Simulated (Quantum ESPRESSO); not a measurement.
The system is ZnO.

```xyz
2
Lattice="2.6882 0.0000 0.0000 0.0000 2.6882 0.0000 0.0000 0.0000 2.6882" Properties=species:S:1:pos:R:3 pbc="T T T"
Zn    0.0000    0.0000    0.0000
O     1.3441    1.3441    1.3441
```

The cell was built by a generator and needn't be a form met in nature.

| Property | Result |
| --- | --- |
| Program | Quantum ESPRESSO 7.5 |
| Task | single point |
| Functional | PBE |
| Potentials or basis | SSSP 1.3 efficiency PBE |
| Cutoff | 748 eV |
| Density cutoff | 5987 eV |
| k mesh | 10 × 10 × 10 |
| Occupations | fermi-dirac, width 0.05 eV |
| Spin | no spin polarisation |

On this cell: pressure 0.1 GPa; largest force zero by symmetry; band gap on the k mesh none (metal or under the smearing width).

The same run follows on a disturbed copy (atoms moved at random, drawn with an rms of 0.05 Å):

```
CELL_PARAMETERS angstrom
2.68821 0.00000 0.00000
0.00000 2.68821 0.00000
0.00000 0.00000 2.68821
ATOMIC_POSITIONS crystal
Zn 0.01570 0.00825 0.01633
O 0.51173 0.50795 0.51117
```

What does the disturbed cell give?

The energy (extrapolated to zero smearing) moves by -0.1 meV/atom; pressure 0.1 GPa; largest force 0.014 eV/Å; band gap on the k mesh none (metal or under the smearing width).

Forces in eV/Å, atoms in the order of the input:
```
Zn   0.008  0.001  0.011
O   -0.008 -0.001 -0.011
```

Timing: of two timed runs behind this (PBE single point; inputs of 2 atoms), the shorter took 12 s of wall time and the longer 77 s, on one thread of Arm Neoverse V2. Launch command of the longer: `OMP_NUM_THREADS=1 pw.x -in pw.in > pw.out`. The hosts were shared with other jobs.
